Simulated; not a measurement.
Level of theory: DFT PBE, scalar-relativistic, plane waves, PAW. Settings: cutoff 420 eV, Γ-centred meshes spaced at most about 0.3 Å⁻¹, and about 0.25 Å⁻¹ or finer for metals (2π included), Gaussian smearing. No spin polarisation in the final relaxations.

All energies are static (0 K, no zero-point motion). All come from trial cells, and lower structures may exist.

**Question.** Order these relaxed structures of Si₃Sn by energy, lowest first, with the energy over the lowest of them.
A. Space group Pm-3n (No. 223), cubic, a = 5.320 Å. Si has 2 Si at 2.66 Å, 4 Sn at 2.97 Å and 8 Si at 3.26 Å; around Sn lie 12 Si at 2.97 Å.
B. Space group Fm-3m (No. 225), cubic, a = 6.636 Å. Si on a site of symmetry -43m is surrounded by 4 Si at 2.87 Å, 4 Sn at 2.87 Å and 6 Si at 3.32 Å; around Si on a site of symmetry m-3m lie 8 Si at 2.87 Å and 6 Sn at 3.32 Å; around Sn lie 8 Si at 2.87 Å and 6 Si at 3.32 Å.
C. Space group Pm-3m (No. 221), cubic, a = 4.204 Å. Si is surrounded by 4 Sn at 2.97 Å and 8 Si at 2.97 Å; Sn is surrounded by 12 Si at 2.97 Å.
D. Space group Cccm (No. 66), orthorhombic, a = 5.552 Å, b = 7.607 Å, c = 7.535 Å. Around Si on a site of symmetry 2/m lie 4 Si at 2.68 Å and 2 Sn at 2.78 Å; around Si on a site of symmetry 2 lie 1 Si at 2.45 Å, 2 Si at 2.68 Å, 2 Sn at 2.68 Å and 1 Si at 3.10 Å; Sn has 6 Si at 2.68–2.78 Å.

**Answer.** D (0 meV/atom), B (140 meV/atom), C (170 meV/atom), A (219 meV/atom). Forms: D Cccm; B BiF3 (D0_3) type, Fm-3m; C Cu3Au (L1_2) type, Pm-3m; A A15 type, Pm-3n. Counting Si atoms around Sn (those within 1.25 times the shortest such distance or 1.15 times the sum of covalent radii, 1.27 where that leaves under three; a plus sign parts nearer from farther groups; the shortest distance is added where it exceeds 1.18 times the sum of covalent radii): D has Sn 6; B has Sn 8+6; C has Sn 12 from 3.0 Å; A has Sn 12 from 3.0 Å. Even the lowest lies +0.46 eV/atom against the elements.

Cells relaxed within their symmetry can be saddle points. Some structure types and database cells were kept out of the candidates from the start, so a known form may be missing.

Timing: 4 of the runs behind this (PBE cell relaxation; inputs of 4 to 8 atoms) took 53 s to 4 min of wall time each, on one thread of Intel Xeon at 2.5 GHz (Skylake/Cascade Lake). Launch command: `dft run input.yaml --threads 1 --pin off --max-ram 2560MiB --backend cpu --events-out ev --progress --plain --runs-dir out`. The hosts were shared, and the program was a development build.
